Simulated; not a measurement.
## ³⁷Cl NMR of the central transition in Li2ZnCl4

Cell: an entry of the Crystallography Open Database (COD) whose atoms were relaxed with PBE, the cell held.

```cif
data_Li2ZnCl4
_symmetry_space_group_name_H-M 'Fd-3m:1'
_symmetry_Int_Tables_number 227
_cell_length_a 10.3458
_cell_length_b 10.3458
_cell_length_c 10.3458
_cell_angle_alpha 90.000
_cell_angle_beta 90.000
_cell_angle_gamma 90.000
loop_
_atom_site_label
_atom_site_type_symbol
_atom_site_symmetry_multiplicity
_atom_site_Wyckoff_symbol
_atom_site_fract_x
_atom_site_fract_y
_atom_site_fract_z
Li Li 16 d 0.1250 0.1250 0.6250
Zn Zn 8 a 0.7500 0.7500 0.2500
Cl Cl 32 e 0.8785 0.8785 0.3785
```

One atom of each set is listed; the run and its k-mesh use a cell of 14 atoms with edges of 7.32, 7.32, 7.32 Å.

The numbers come from a DFT calculation (r2SCAN, plane waves and PAW (field gradients read without the response of the frozen cores, which leaves them typically 4 to 6 % off), scalar-relativistic, 500 eV cutoff, Γ-centred 5×5×5 k-points, Fermi–Dirac smearing 0.02 eV).

³⁷Cl has I = 3/2 and Q = -63.93 mb (Pyykkö 2018); at 18.8 T its Larmor frequency is ν₀ = 65.4 MHz. Only the quadrupole interaction is simulated: positions count from each site's isotropic chemical shift, and shift anisotropy, dipolar and J coupling are left out.

Simulated pattern of one Cl site (static powder, Gaussian broadening 30 kHz):

(offset (kHz), height): (-447.2, 1), (-424.1, 30), (-401.0, 100), (-377.9, 79), (-354.8, 56), (-331.7, 46), (-308.6, 41), (-285.5, 37), (-262.4, 35), (-239.3, 33), (-216.2, 32), (-193.1, 30), (-170.0, 30), (-146.9, 29), (-123.8, 28), (-100.7, 28), (-77.6, 28), (-54.6, 28), (-31.5, 28), (-8.4, 26), (14.7, 22), (37.8, 22), (60.9, 23), (84.0, 25), (107.1, 26), (130.2, 29), (153.3, 33), (176.4, 39), (199.5, 56), (222.6, 71), (245.7, 22), (268.8, 1)

Task: Which |C_Q| and η does the pattern imply?

Result: The pattern spans 637 kHz before broadening and its centre of gravity is at -122 kHz, which fixes P_Q; the places of the horns and steps fix η. That gives P_Q = 17.9 MHz, |C_Q| = 17.9 MHz and η = 0.00. The sign of C_Q can't be read from the pattern.

An axis of threefold or higher order runs through Cl, so V_zz lies along it and η is zero.

Time and hardware: the run behind this (14 atoms in its input) took 15 s of wall time on one thread of AMD EPYC 9R14 (Zen 4), with a peak memory of 1.3 GiB. Launch command: `dft run input.yaml --threads 1 --pin off --max-ram 3072MiB --backend cpu --events-out ev --progress --plain --runs-dir out`. The host was shared with other jobs. The program was a development build.
